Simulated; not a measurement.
Computed with DFT PBE, scalar-relativistic, plane waves, PAW. Settings: cutoff 420 eV, Γ-centred meshes spaced at most about 0.3 Å⁻¹ (2π included), Gaussian smearing. No spin polarisation.

All energies are static (0 K, no zero-point motion).

Two forms of Be₂CdSe₃ were relaxed alike.

A.

```cif
data_structure
_symmetry_space_group_name_H-M 'P6_3mc'
_symmetry_Int_Tables_number 186
_cell_length_a 3.8523
_cell_length_b 3.8523
_cell_length_c 19.6350
_cell_angle_alpha 90.000
_cell_angle_beta 90.000
_cell_angle_gamma 120.000
_cell_volume 252.35
loop_
_atom_site_label
_atom_site_type_symbol
_atom_site_symmetry_multiplicity
_atom_site_Wyckoff_symbol
_atom_site_fract_x
_atom_site_fract_y
_atom_site_fract_z
_atom_site_occupancy
Be1 Be 2 b 0.33333 0.66667 0.67576 1
Be2 Be 2 b 0.66667 0.33333 0.82569 1
Cd1 Cd 2 b 0.66667 0.33333 0.50580 1
Se1 Se 2 b 0.66667 0.33333 0.63975 1
Se2 Se 2 b 0.33333 0.66667 0.78971 1
Se3 Se 2 b 0.33333 0.66667 0.43829 1
```

B.

```cif
data_structure
_symmetry_space_group_name_H-M 'I-4m2'
_symmetry_Int_Tables_number 119
_cell_length_a 3.8311
_cell_length_b 3.8311
_cell_length_c 17.1100
_cell_angle_alpha 90.000
_cell_angle_beta 90.000
_cell_angle_gamma 90.000
_cell_volume 251.13
loop_
_atom_site_label
_atom_site_type_symbol
_atom_site_symmetry_multiplicity
_atom_site_Wyckoff_symbol
_atom_site_fract_x
_atom_site_fract_y
_atom_site_fract_z
_atom_site_occupancy
Be1 Be 4 e 0.00000 0.00000 0.32333 1
Cd1 Cd 2 a 0.00000 0.00000 0.00000 1
Se1 Se 2 d 0.50000 0.00000 0.25000 1
Se2 Se 4 f 0.00000 0.50000 0.10576 1
```

Question: Which is lower in energy, and by how much?

Answer: B is lower, by 50 meV/atom. A has Be and Cd ordered on wurtzite sites, space group P6_3mc (No. 186), 21.0 Å³/atom and a gap of 1.40 eV on its mesh; B has Be and Cd ordered on zinc blende sites, space group I-4m2 (No. 119), 20.9 Å³/atom and a gap of 1.89 eV. In A, Be on its first site has 4 Se at 2.24–2.33 Å; Cd has 4 Se at 2.59–2.63 Å; Se on its first site has 3 Be at 2.33 Å and 1 Cd at 2.63 Å; 3 more sites not described. In B, around Be lie 4 Se at 2.27–2.29 Å; Cd has 4 Se at 2.64 Å; around Se on a site of symmetry -4m2 lie 4 Be at 2.29 Å; 1 more site not described. Both come from invented guesses. The lowest form computed isn't among them: it has Be and Cd ordered on wurtzite sites, space group Cmc2_1 (No. 36), 20.7 Å³/atom and lies 40 meV/atom below the best shown.

Kohn–Sham gaps at this level usually fall short of measured ones. Cells relaxed within their symmetry can be saddle points. Some types were kept out of the candidates beforehand, so the set may lack a known form.
